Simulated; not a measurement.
Level of theory: DFT PBE, scalar-relativistic, plane waves, PAW. All cells share a 420 eV cutoff and Γ-centred k meshes spaced at most about 0.3 Å⁻¹ (2π included). No spin polarisation.

These are static total energies at zero pressure.

Two relaxed structures of Li4ZrO3:

A.

```yaml
crystal:
  lattice:
    - [3.25400, 1.87870, 2.70326]
    - [-3.25400, 1.87870, 2.70326]
    - [0.00000, -3.75739, 2.70326]
  atoms:
    - { symbol: Li, position: [0.88983, 0.88983, 0.88983] }
    - { symbol: Li, position: [0.40406, 0.90431, 0.90431] }
    - { symbol: Li, position: [0.90431, 0.40406, 0.90431] }
    - { symbol: Li, position: [0.90431, 0.90431, 0.40406] }
    - { symbol: Zr, position: [0.42654, 0.42654, 0.42654] }
    - { symbol: O, position: [0.66082, 0.66082, 0.14885] }
    - { symbol: O, position: [0.14885, 0.66082, 0.66082] }
    - { symbol: O, position: [0.66082, 0.14885, 0.66082] }
```

B.

```yaml
crystal:
  lattice:
    - [6.48105, 0.00000, 0.00000]
    - [-3.24052, 5.61275, 0.00000]
    - [0.00000, 0.00000, 5.29833]
  atoms:
    - { symbol: Li, position: [0.81867, 0.18133, 0.25000] }
    - { symbol: Li, position: [0.81867, 0.63733, 0.25000] }
    - { symbol: Li, position: [0.36267, 0.18133, 0.25000] }
    - { symbol: Li, position: [0.63733, 0.81867, 0.75000] }
    - { symbol: Li, position: [0.18133, 0.81867, 0.75000] }
    - { symbol: Li, position: [0.18133, 0.36267, 0.75000] }
    - { symbol: Li, position: [0.00000, 0.00000, 0.50000] }
    - { symbol: Li, position: [0.00000, 0.00000, 0.00000] }
    - { symbol: Zr, position: [0.33333, 0.66667, 0.25000] }
    - { symbol: Zr, position: [0.66667, 0.33333, 0.75000] }
    - { symbol: O, position: [0.15645, 0.31290, 0.25000] }
    - { symbol: O, position: [0.68710, 0.84355, 0.25000] }
    - { symbol: O, position: [0.15645, 0.84355, 0.25000] }
    - { symbol: O, position: [0.84355, 0.15645, 0.75000] }
    - { symbol: O, position: [0.31290, 0.15645, 0.75000] }
    - { symbol: O, position: [0.84355, 0.68710, 0.75000] }
```

Task: Which form is favoured at zero pressure, and by what margin per atom?

Result: B is lower, by 58 meV/atom. A has space group R3m (No. 160), 12.4 Å³/atom and a gap of 0.77 eV on its mesh; B has space group P6_3/mmc (No. 194), 12.0 Å³/atom and a gap of 0.25 eV. Counting O atoms around Li and Zr (those within 1.25 times the shortest such distance or 1.15 times the sum of covalent radii; a slash parts the counts of unlike sites), A has Li 3, Zr 3 and B has Li 2/6, Zr 3. In A, Li on a site of symmetry 3m has 3 O at 1.91 Å and 6 Li at 2.25–2.38 Å; around Zr lie 3 O at 1.99 Å and 12 Li at 3.15–3.44 Å; around O lie 4 Li at 1.91–2.01 Å and 1 Zr at 1.99 Å; 1 more site not described. In B, around Li on a site of symmetry mm2 lie 2 O at 1.91 Å, 2 Li at 2.43 Å, 2 O at 2.66 Å, 2 Li at 2.96 Å and 4 Zr at 3.15–3.24 Å; Zr has 3 O at 1.99 Å and 12 Li at 3.15–3.24 Å; around O lie 2 Li at 1.91 Å, 1 Zr at 1.99 Å and 2 Li at 2.20 Å; 1 more site not described. Both come from invented guesses. The lowest form computed isn't among them: it has space group P6_3/mmc (No. 194), 9.2 Å³/atom and lies 63 meV/atom below the best shown.

Kohn–Sham gaps at this level usually fall short of measured ones. Cells relaxed within their symmetry can be saddle points. Some types were kept out of the candidates beforehand, so the set may lack a known form.
